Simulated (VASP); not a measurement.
Runs of VASP 6.6.1 on LuN. It takes space group Fm-3m (No. 225, cubic). Conventional cell: a = 4.738 Å, b = 4.738 Å, c = 4.738 Å, α = 90.00°, β = 90.00°, γ = 90.00°. Lu (site symmetry m-3m) is surrounded by 6 N at 2.37 Å. Around N (site symmetry m-3m) lie 6 Lu at 2.37 Å. The cell was built by a generator and needn't be a form met in nature.

```tsv
level	k mesh	exchange at q = 0	grid for exact exchange (PRECFOCK)	share of exact exchange	screening parameter	mesh quality	gap on the mesh (eV)	pressure (GPa)
PBE-based screened hybrid	4 × 4 × 4	truncated	Normal	0.05	0.2078	coarse	0.01	4.0
HSE06	4 × 4 × 4	truncated	Normal	-	0.2079 1/A	coarse	0.84	4.3
PBE	6 × 6 × 6	-	-	-	-	coarse	none	4.0
PBE	6 × 6 × 6, shifted	-	-	-	-	not flagged	(a)	(b)
```

Alike in all rows: task single point; potentials or basis VASP PAW PBE potentials, release 64 (Lu, N); no spin polarisation; cell as given; cutoff (eV) 520; smearing fermi-dirac 0.02 eV.

Task: Estimate the missing entries.

Result: (a) 0.75; (b) 3.7.

Caveats: some runs use coarse meshes; spin-orbit coupling is left out, which moves the levels of the heavy elements (some runs); the PAW data sets were made with another functional, which shifts forces and pressure a little (some runs).

A k mesh can miss the band edges, and the runs leave out spin-orbit coupling on Lu.

A gap of «none» marks a metal or a gap under the smearing width.

Time and hardware: 4 timed runs behind this (inputs of 2 atoms) needed 14 s to 9.9 min of wall time each, on one MPI rank of Intel Xeon 6975P-C (Granite Rapids). Of these: PBE single point (2 runs), 14 s to 2.6 min each; HSE06 single point, 9.9 min. Launch command: `mpirun -np 1 vasp_std > vasp.out`. This isn't a like-for-like benchmark. The hosts were shared with other jobs, which can slow a run.
